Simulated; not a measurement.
**CaSe: a single-point run**

Aim: a sound single-point run of CaSe. The structure is shown as the input types it. The cell is built on a prototype (CsCl type) and needn't be the phase found in nature.

Method: density functional or hybrid calculation with the settings of its input, plane waves (as first typed).

2 further runs of the same task are left out: 1 for a known fault of the program, 1 that didn't finish.

## (1) The structure to begin with

It takes space group Pm-3m (No. 221, cubic). Conventional cell: a = 3.635 Å, b = 3.635 Å, c = 3.635 Å, α = 90.00°, β = 90.00°, γ = 90.00°. Around Ca (site symmetry m-3m) lie 8 Se at 3.15 Å. Se (site symmetry m-3m) is surrounded by 8 Ca at 3.15 Å.

As a file:

```
CELL_PARAMETERS angstrom
3.63478 0.00000 0.00000
0.00000 3.63478 0.00000
0.00000 0.00000 3.63478
ATOMIC_POSITIONS crystal
Ca 0.00000 0.00000 0.00000
Se 0.50000 0.50000 0.50000
```

## (2) Input and run

The input, input.yaml:

```yaml
crystal:
  lattice:
    - [3.6347849122, 0.0, 0.0]
    - [0.0, 3.6347849122, 0.0]
    - [0.0, 0.0, 3.6347849122]
  atoms:
    - { symbol: Ca, position: [0.0, 0.0, 0.0] }
    - { symbol: Se, position: [0.5, 0.5, 0.5] }
kpoints:
  mp_grid: { grid: [2, 4, 6] }
hamiltonian:
  xc: pbe
scf:
  occupations: { method: fixed }
  n_extra_bands: 4
output:
  forces: true
  stress: true
  eigenvalues: true
```

On the command line:

```
$ dft run input.yaml --threads 4 --pin off --max-ram 3686MiB --backend cpu --events-out ev --progress --plain --runs-dir out
```

**Question.** How will this run end, and is anything wrong with its input?

This run ends as converged, with warnings (symmetry narrowed by mesh). Its log warns: «crystal.symmetry: narrowed to the stabiliser of the k-point mesh — unitary ops 48 → 8; excluded 40 operations that carry a point of the 2×4×6 mesh (shift [0, 0 ...»

In the input, kpoints.mp_grid.grid is [2, 4, 6]. The mesh has lower symmetry than the crystal, so equivalent directions are sampled differently.

The test: set kpoints.mp_grid.grid to [6, 6, 6].

Time and hardware: two timed runs behind this (inputs of 2 atoms) took 1.4 s of wall time each, on 4 threads (processor not recorded). For example: PBE single point, 1.4 s. The program was a development build.
